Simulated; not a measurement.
# MoTe2: a single-point run

Wanted: a converged single-point run for MoTe2, and a check of what comes out. The structure is shown as the input types it. The cell is built on a prototype (fluorite) and needn't be the phase found in nature.

Method: density functional or hybrid calculation with the settings of its input, plane waves (as first typed).

6 further runs of the same task are left out: 1 for a known fault of the program, 5 that didn't finish.

**1. The starting structure**

Symmetry: Fm-3m, No. 225, cubic system. The conventional cell has a = 6.630 Å, b = 6.630 Å, c = 6.630 Å, α = 90.00°, β = 90.00°, γ = 90.00°. Mo (site symmetry m-3m) is surrounded by 8 Te at 2.87 Å. Te (site symmetry -43m) has 4 Mo at 2.87 Å as nearest neighbours.

Coordinates:

```cif
data_structure
_symmetry_space_group_name_H-M 'P 1'
_symmetry_Int_Tables_number 1
_cell_length_a 4.6879
_cell_length_b 4.6879
_cell_length_c 4.6879
_cell_angle_alpha 60.000
_cell_angle_beta 60.000
_cell_angle_gamma 60.000
_cell_volume 72.85
loop_
_atom_site_label
_atom_site_type_symbol
_atom_site_fract_x
_atom_site_fract_y
_atom_site_fract_z
_atom_site_occupancy
Mo1 Mo 0.00000 0.00000 0.00000 1
Te1 Te 0.25000 0.25000 0.25000 1
Te2 Te 0.75000 0.75000 0.75000 1
```

**2. Running it**

The input, input.yaml:

```yaml
crystal:
  lattice:
    - [0.0, 3.3148317929, 3.3148317929]
    - [3.3148317929, 0.0, 3.3148317929]
    - [3.3148317929, 3.3148317929, 0.0]
  atoms:
    - { symbol: Mo, position: [0.0, 0.0, 0.0] }
    - { symbol: Te, position: [0.25, 0.25, 0.25] }
    - { symbol: Te, position: [0.75, 0.75, 0.75] }
kpoints:
  mp_grid: { grid: [4, 4, 4] }
hamiltonian:
  xc: pbesol
scf:
  occupations: { method: fermi_dirac, width: 0.02 }
  n_extra_bands: 4
  max_iter: 80
output:
  forces: true
  stress: true
  eigenvalues: true
basis:
  ecutwfc: 120
```

Run with:

```bash
dft run input.yaml --threads 4 --pin off --max-ram 3686MiB --backend cpu --events-out ev --progress --plain --runs-dir out
```

Output, cut to the lines that bear on the results:

```text
Warning: basis.ecutwfc = 120 eV is below the records' recommended 420 eV, and the density's cutoff is lower with it unless basis.ecutrho_ratio is high enough to keep the records' density cutoff: compare with a run at a higher cutoff
Warning: RAYON_NUM_THREADS=4 ignored (pool sized by the plan → 4); use --threads N
scf.n_extra_bands = 4 over 23 filled bands (N_el = 46.0): the run solves 27 bands
[...]
Pseudopotentials: kind: paw
Pseudopotential: Mo, paw, valence charge 14, recommended cutoff 420 eV (normal), Mo.paw
Pseudopotential: Te, paw, valence charge 16, recommended cutoff 420 eV (normal), Te.paw
Functional definition: PBEsol
[...]
Crystal: 3 atoms, lattice volume = 72.847 Å³
Basis set: ecut = 120 eV, 229 PW (Γ), exchange–correlation on 36×36×36 points (8 copies of the dense FFT grid, shifted against one another)
Bands: 27, of which v1, the nominal top of the filled ones, is band 23 counted from 1 (22 counted from 0)
Symmetry: 48 space group operations
Space group: Fm-3m (ITA 225), of the structure as read, at distance tolerance 4.2e-5 Å
k-points: 8 of 64
[...]
SCF iter   1: F=—  HF=-18436.600497 eV  |F-HF|=—  |Δ(HF+E_count)|=         —  Δρ=4.62e-1  dr2=1.04e2  ethr=1.77e-3  ⟨swp⟩=5.4  Hψ=880  notcnv=0
[...]
SCF iter   8: F=-18354.151752 eV  HF=-18354.151752 eV  |F-HF|=6.11e-9  |Δ(HF+E_count)|=   4.28e-8  Δρ=5.62e-6  dr2=2.09e-8  ethr=2.17e-10  ⟨swp⟩=5.0  Hψ=872  notcnv=0
[...]
SCF converged after 8 iterations
Free energy (F): -18354.151752 eV
[...]
E sigma→0 (E₀):  -18354.147522 eV
Entropy (-TS):   -0.008459 eV (-2.820 meV/atom)
Fermi energy:    12.835160 eV
[...]
--- Forces (eV/Å), atoms counted from 1 ---
  atom   1  Mo    -0.00000000     0.00000000     0.00000000
  atom   2  Te    -0.00000000    -0.00000000     0.00000000
  atom   3  Te    -0.00000000    -0.00000000     0.00000000
[...]
--- Stress (GPa, compression-positive) ---
      -15.029687       0.000000      -0.000000
        0.000000     -15.029687      -0.000000
       -0.000000      -0.000000     -15.029687
  P = ⅓ Tr σ = -15.0297 GPa (-150.297 kbar)
--- Band table (eV; the first three rows and the last of 8) ---
  k-point 0: bands = ["-58.9162", "-35.2450", "-35.2450", "-34.4066", "-34.4066", "-34.4066", "-27.1506", "-27.1506", "-27.1506", "-22.3706", "-22.3706", "-22.3706", "-18.2279", "-18.2279", "-2.7598", "-0.0428", "7.5080", "7.5080", "7.5080", "11.9150", "11.9150", "12.3555", "12.3555", [...]
[...]
```

Run time: 0.34 s. Hardware: 4 threads of Arm Neoverse V1, shared host; peak memory 0.27 GiB.

**3. Checking the result**

The run converged and reported no error, with warnings (cutoff below recommended). It gives a pressure of -15 GPa, which is large.

The suspect setting: basis.ecutwfc is 120. The basis cutoff is far too low: the plane waves can't represent the orbitals near the cores. The potentials' recommended cutoff is 420 eV.

Run again and compare: delete basis.ecutwfc (the default then holds).

**4. A check with that setting changed**

Other changes include scf.max_iter.

input.yaml: that of step 2 with these lines changed.

```diff
@@ -16,3 +16,2 @@
   n_extra_bands: 4
-  max_iter: 80
 output:
@@ -21,3 +20 @@
   eigenvalues: true
-basis:
-  ecutwfc: 120
```

Run with:

```bash
dft run input.yaml --threads 4 --pin off --max-ram 3686MiB --backend cpu --events-out ev --progress --plain --runs-dir out
```

Excerpt of the output:

```text
[...]
Basis set: ecut = 420 eV, 1411 PW (Γ), exchange–correlation on 64×64×64 points (8 copies of the dense FFT grid, shifted against one another)
[...]
k-points: 8 of 64
[...]
SCF iter   1: F=—  HF=-18699.827354 eV  |F-HF|=—  |Δ(HF+E_count)|=         —  Δρ=5.95e-3  dr2=2.50e-2  ethr=1.77e-3  ⟨swp⟩=6.1  Hψ=904  notcnv=0
preconditioner: auto → LDOS  [insulator: Δε(μ)=0.107 eV  Ē_g=6.771 eV  σ=0.020 eV  W_gap=0.73  n_scr=14 (ndim 8)  ℏωp=18.5 eV  f_vac=0.042  D(μ)=7.22/eV (n_scr^D=88)  ε∞_Penn≈8.4  β→1.0]
SCF iter   2: F=—  HF=-18699.828275 eV  |F-HF|=—  |Δ(HF+E_count)|=   9.21e-4  Δρ=1.57e-3  dr2=1.71e-3  ethr=5.43e-5  ⟨swp⟩=2.1  Hψ=384  notcnv=0
[...]
SCF iter   6: F=—  HF=-18699.828560 eV  |F-HF|=—  |Δ(HF+E_count)|=   9.80e-7  Δρ=2.86e-5  dr2=1.13e-6  ethr=2.03e-8  ⟨swp⟩=3.0  Hψ=401  notcnv=0
SCF iter   7: F=-18699.828559 eV  HF=-18699.828559 eV  |F-HF|=1.28e-8  |Δ(HF+E_count)|=   1.09e-7  Δρ=6.37e-6  dr2=2.40e-8  ethr=2.17e-10  ⟨swp⟩=3.6  Hψ=895  notcnv=0
[...]
SCF converged after 7 iterations
Free energy (F): -18699.828559 eV
[...]
E sigma→0 (E₀):  -18699.824223 eV
[...]
Fermi energy:    13.068931 eV
[...]
  P = ⅓ Tr σ = -2.2632 GPa (-22.632 kbar)
[...]
```

It took 0.55 s on 4 threads of Arm Neoverse V1, shared host; peak memory 0.34 GiB.

| run | ending | energy change | pressure (GPa) | gap (eV) | force (eV/Å) | cycles | time |
| --- | --- | --- | --- | --- | --- | --- | --- |
| first try | converged | +115.23 eV/atom | -15.0 | 0.00 | 0.00 | 8 | 0.34 s |
| second try | converged | 0 | -2.3 | 0.00 | 0.00 | 7 | 0.55 s |

**5. Outcome**

| quantity | value |
| --- | --- |
| first try | converged, 8 SCF cycles |
| fault in the input | cutoff far too low |
| second try | converged, 7 SCF cycles |
| energy (zero set by the potentials) | -18699.8286 eV |
| pressure | -2.26 GPa |
| gap on the mesh | none (metal on this mesh) |
| largest force | 0.000 eV/Å |

What this shows: Both runs converge, but the first lies +115.23 eV/atom from the second; on mending, the pressure goes from -15.0 to -2.3 GPa. The second, on usual settings, is the one to trust of the two, though its own convergence isn't tested here. The reference has no spin polarisation; with Mo present, a magnetic state may lie lower.
